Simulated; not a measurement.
**Al (diamond type): a single-point run**

Wanted: a converged single-point run for Al (diamond type), and a check of what comes out.

Program: an electronic-structure code. Level of theory: DFT, LDA, all-electron LAPW, scalar-relativistic. These are calculated values, not measurements.

## 1. The system as given

It takes space group Fd-3m (No. 227, cubic). Conventional cell: a = 5.639 Å, b = 5.639 Å, c = 5.639 Å, α = 90.00°, β = 90.00°, γ = 90.00°. Around Al (site symmetry -43m) lie 4 Al at 2.44 Å.

Coordinates:

```
Al
1.0
     0.00000    2.81932    2.81932
     2.81932    0.00000    2.81932
     2.81932    2.81932    0.00000
Al
2
Direct
  0.87500 0.87500 0.87500
  0.12500 0.12500 0.12500
```

## 2. Running it

input.yaml

```yaml
crystal:
  lattice:
    - [0.0, 2.8193153329, 2.8193153329]
    - [2.8193153329, 0.0, 2.8193153329]
    - [2.8193153329, 2.8193153329, 0.0]
  atoms:
    - { symbol: ALx, position: [-0.125, -0.125, -0.125] }
    - { symbol: Al, position: [0.125, 0.125, 0.125] }
kpoints:
  mp_grid: { grid: [12, 12, 12] }
scf:
  occupations: { method: fermi_dirac, width: 0.08 }
  max_iter: 80
hamiltonian:
  xc: lda
  pseudopotentials: { kind: all_electron, lapw: { basis_error: 0.001 } }
output:
  forces: true
  stress: true
  eigenvalues: true
  populations: true
```

Command:

```sh
> dft run input.yaml --threads 1 --pin off --max-ram 2048MiB --backend cpu --events-out ev --progress --plain --runs-dir out
```

**Question.** How will this run end, and is anything wrong with its input?

Nothing was computed: the input was turned down at the start. The line that matters: «line 7 column 17: `ALx` is not an element symbol (H … Og, case-exact)»

One of the atoms is labelled with something that isn't a chemical symbol in the accepted spelling.

Remedy: write the element's symbol correctly.
